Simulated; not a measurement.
A crystal relaxed with r2SCAN in a PAW code has space group P-4m2 (No. 115) and a = 3.768 Å, c = 11.444 Å.

```tsv
atom	site	x	y	z
Xx	2g	0.5000	0.0000	0.9011
As	1b	0.5000	0.5000	0.0000
As	2e	0.0000	0.0000	0.1959
In	2g	0.5000	0.0000	0.3498
As	1c	0.5000	0.5000	0.5000
```

r2SCAN gives a direct gap of 0.04 eV at Γ. (With 0.02 eV of smearing so small a gap leaves both edges partly filled, and it could close between the points sampled.) The HSE06 gap is direct at Γ: 0.46 eV. PBE gives no gap: the lowest nominally empty band dips 0.14 eV below the top of the last filled one (its bottom at Γ–Z (0.60 of the way from Γ), the top at Γ), so the cell is a metal or semimetal at this level. Meshes: r2SCAN 8×8×2, HSE06 4×4×2, PBE 8×8×2.

Problem. Which element is Xx?
A. Ga
B. Tl
C. B
D. Al

Solution. C. Xx is B: InBAs2 as one 8-atom ordering (P-4m2) on the zincblende lattice. Around B lie 4 As at 2.19–2.20 Å; around As lie 4 B at 2.20 Å; around As lie 2 B at 2.19 Å and 2 In at 2.58 Å; around In lie 4 As at 2.55–2.58 Å; around As lie 4 In at 2.55 Å.

No spin polarisation. The prototype was imposed, so other structures may be more stable.

Spin-orbit coupling is left out, which matters wherever the heavy atoms make up the band edges.

The meshes of the hybrids are coarse, so their gaps aren't converged to the digits shown.

Wall times with 8 atoms in the input: r2SCAN single point, 16 s; PBE band structure, 17 s; PBE relaxation, 35 s; r2SCAN relaxation, 44 s; HSE06 single point, 1.8 min. They ran on 4 threads of Arm Neoverse V2. The times give a sense of scale, and aren't a controlled comparison. The hosts were shared, so the times are rough. The program was a development build.
